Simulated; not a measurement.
Theory: DFT PBE, scalar-relativistic, plane waves, PAW. Settings: cutoff 420 eV, Γ-centred meshes spaced at most about 0.3 Å⁻¹, and about 0.25 Å⁻¹ or finer for metals (2π included), Gaussian smearing. Collinear spin in cells that started with moments and kept them past the coarse steps, no spin elsewhere.

Temperature and zero-point effects are left out.

Compare these two cells of La₂NbF₃, each relaxed at this level.

1. (site moments Nb 1.0 μB)

```cif
data_structure
_symmetry_space_group_name_H-M 'P4/mmm'
_symmetry_Int_Tables_number 123
_cell_length_a 5.0116
_cell_length_b 5.0116
_cell_length_c 4.6283
_cell_angle_alpha 90.000
_cell_angle_beta 90.000
_cell_angle_gamma 90.000
_cell_volume 116.25
loop_
_atom_site_label
_atom_site_type_symbol
_atom_site_symmetry_multiplicity
_atom_site_Wyckoff_symbol
_atom_site_fract_x
_atom_site_fract_y
_atom_site_fract_z
_atom_site_occupancy
La1 La 2 f 0.00000 0.50000 0.00000 1
Nb1 Nb 1 d 0.50000 0.50000 0.50000 1
F1 F 1 c 0.50000 0.50000 0.00000 1
F2 F 2 g 0.00000 0.00000 0.23925 1
```

2. (site moments Nb 2.5 μB)

```cif
data_structure
_symmetry_space_group_name_H-M 'P6/mmm'
_symmetry_Int_Tables_number 191
_cell_length_a 5.9725
_cell_length_b 5.9725
_cell_length_c 3.8769
_cell_angle_alpha 90.000
_cell_angle_beta 90.000
_cell_angle_gamma 120.000
_cell_volume 119.76
loop_
_atom_site_label
_atom_site_type_symbol
_atom_site_symmetry_multiplicity
_atom_site_Wyckoff_symbol
_atom_site_fract_x
_atom_site_fract_y
_atom_site_fract_z
_atom_site_occupancy
La1 La 2 c 0.33333 0.66667 0.00000 1
Nb1 Nb 1 a 0.00000 0.00000 0.00000 1
F1 F 3 g 0.50000 0.00000 0.50000 1
```

Question: Which would you expect to be lower, and how large is the difference?

Answer: Cell 2 is lower, by 0.31 eV/atom. Cell 1 has space group P4/mmm (No. 123), 19.4 Å³/atom and no gap on its mesh; cell 2 has space group P6/mmm (No. 191), 20.0 Å³/atom and no gap. Counting F atoms around La and Nb (those within 1.25 times the shortest such distance or 1.15 times the sum of covalent radii, 1.27 where that leaves under three; a plus sign parts nearer from farther groups; the shortest distance is added where it exceeds 1.18 times the sum of covalent radii), cell 1 has La 2+4, Nb 2 and cell 2 has La 6, Nb 12 from 3.6 Å. In cell 1, around La lie 2 F at 2.51 Å, 4 F at 2.74 Å and 4 Nb at 3.41 Å; Nb is surrounded by 2 F at 2.31 Å and 8 La at 3.41 Å; around F on a site of symmetry 4/mmm lie 2 Nb at 2.31 Å and 4 La at 2.51 Å; 1 more site not described. In cell 2, La has 6 F at 2.59 Å, 3 Nb at 3.45 Å and 3 La at 3.45 Å; Nb is surrounded by 6 La at 3.45 Å, 12 F at 3.56 Å and 2 Nb at 3.88 Å; F is surrounded by 4 La at 2.59 Å, 4 F at 2.99 Å and 4 Nb at 3.56 Å. Both come from invented guesses.

Another magnetic order may lie lower. Cells relaxed within their symmetry can be saddle points.

Cost: of two of the runs behind this (PBE cell relaxation; inputs of 6 atoms), the shorter needed 4.7 min of wall time and the longer 5.8 min, on one thread of Arm Neoverse V1. Launch command: `dft run input.yaml --threads 1 --pin off --max-ram 2560MiB --backend cpu --events-out ev --progress --plain --runs-dir out`. The hosts were shared with other jobs. The program was a development build.
